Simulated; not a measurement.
SbTeI, a cell with a point defect

```yaml
crystal:
  lattice:
    - [8.93658, -0.05020, -0.27742]
    - [-0.02382, 4.26639, 0.02677]
    - [-0.33209, 0.06755, 10.66259]
  atoms:
    - { symbol: Sb, position: [0.11489, 0.33749, 0.12823] }
    - { symbol: Sb, position: [0.42450, 0.76145, 0.65631] }
    - { symbol: I, position: [0.58779, 0.20700, 0.38011] }
    - { symbol: Sb, position: [0.89418, 0.80244, 0.88489] }
    - { symbol: Te, position: [0.82310, 0.28521, 0.07282] }
    - { symbol: Te, position: [0.66010, 0.68873, 0.52608] }
    - { symbol: Te, position: [0.33071, 0.23498, 0.45625] }
    - { symbol: Te, position: [0.16427, 0.83101, 0.99019] }
    - { symbol: Sb, position: [0.49820, 0.25846, 0.83095] }
    - { symbol: I, position: [0.96304, 0.81410, 0.35276] }
    - { symbol: I, position: [0.02663, 0.15605, 0.69520] }
    - { symbol: I, position: [0.49327, 0.71603, 0.21547] }
```

The numbers come from plane-wave PAW DFT: r2SCAN, no spin polarisation, 500 eV, 2×4×2 (shifted by 0.5, 0.5, 0.5 steps) k points, fermi-dirac occupations (width 0.1 eV). Nothing was relaxed.

(1) What does the stress say?

(2) Which atom feels the largest force, and which way?

(3) Metal or insulator?

(4) Give the Bader charges.

(5) Describe some of the short contacts.

Origin: a cell with a point defect, so it need not be a known compound. Caveats: the k mesh is coarse if the cell is a metal; atoms or cell far from equilibrium.

Answers

(1) The pressure is 10.9 GPa (compression positive), so with the atoms held at these fractions the cell would first expand; the forces are large, so a full relaxation may end otherwise. The principal stresses 8.1, 11.4, 13.2 GPa differ, so its shape would change too.

(2) The largest is on Te6: 4.75 eV/Å, components (3.69, 0.25, 2.98). It makes 106° with the line to a nearest neighbour, Sb2 at 2.62 Å.

(3) It is a metal, with about 4.7 states/eV a cell as the mean within 0.25 eV of the Fermi level, mostly Sb p (54 %), Te p (21 %) and I p (15 %).

(4) Bader charges in e: Sb -0.17 to +0.68, Te -0.26 to +0.05, I -0.48 to +0.27. In the mean Sb gives up most and I takes most.

(5) I–Te at 2.49 Å: least valence density 0.69 e/Å³ and ELF 0.53 there. Sb–Te at 2.60 Å: least valence density 0.58 e/Å³ and ELF 0.67 there. Sb–I at 2.82 Å: least valence density 0.39 e/Å³ and ELF 0.51 there. Both are smooth PAW fields, read partly inside the augmentation spheres.

The run behind this (12 atoms in its input) needed 2.2 min on 2 threads (processor not recorded). The program was a development build.
